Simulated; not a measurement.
**Two states of TaCuN$_{2}$**

```
CELL_PARAMETERS angstrom
3.08452 0.00000 0.00000
0.11067 6.12989 0.00000
0.00000 0.00000 19.18756
ATOMIC_POSITIONS crystal
Ta 0.03877 0.64184 0.55512
Cu 0.54281 0.09622 0.55700
N 0.04946 0.66821 0.44300
N 0.55371 0.44430 0.52206
```

The numbers come from plane-wave PAW DFT: r2SCAN, with U_eff = 6.04 eV on Cu d (atomic projectors), dipole correction along c, 500 eV, 6×3×1 (shifted by 0.5, 0, 0 steps) k points, fermi-dirac occupations (width 0.0244 eV). Nothing was relaxed.

State A: N3 up (collinear spin). State B: no moments (no spin polarisation).

Problem. Which state is lower, and how do they differ?

Solution. State A is lower by 201.7 meV an atom at zero smearing.

| state | free energy (meV/atom) | largest moment in a small sphere (μB) | net moment (μB/cell) | gap on mesh (eV) | pressure (GPa) | largest force (eV/Å) |
| --- | --- | --- | --- | --- | --- | --- |
| A | 0.0 | 1.48 | 2.00 | 0.59 | -3.6 | 7.06 |
| B | 201.4 | 0.00 | 0.00 | 0.14 | -4.4 | 9.38 |

Origin: a slab in vacuum, so it need not be a known compound. Caveats: the exchange-correlation potential is rough where the density is thin; an odd or shifted mesh can miss the band edges, so this level's true gap may be smaller; atoms or cell far from equilibrium; stress is the mean over slab and vacuum; the k mesh is coarse if the cell is a metal; the gap is not wide against the smearing.

Timing: of two timed runs behind this (inputs of 4 atoms), the shorter needed 65 s of wall time and the longer 92 s, on one thread (processor not recorded). The program was a development build.
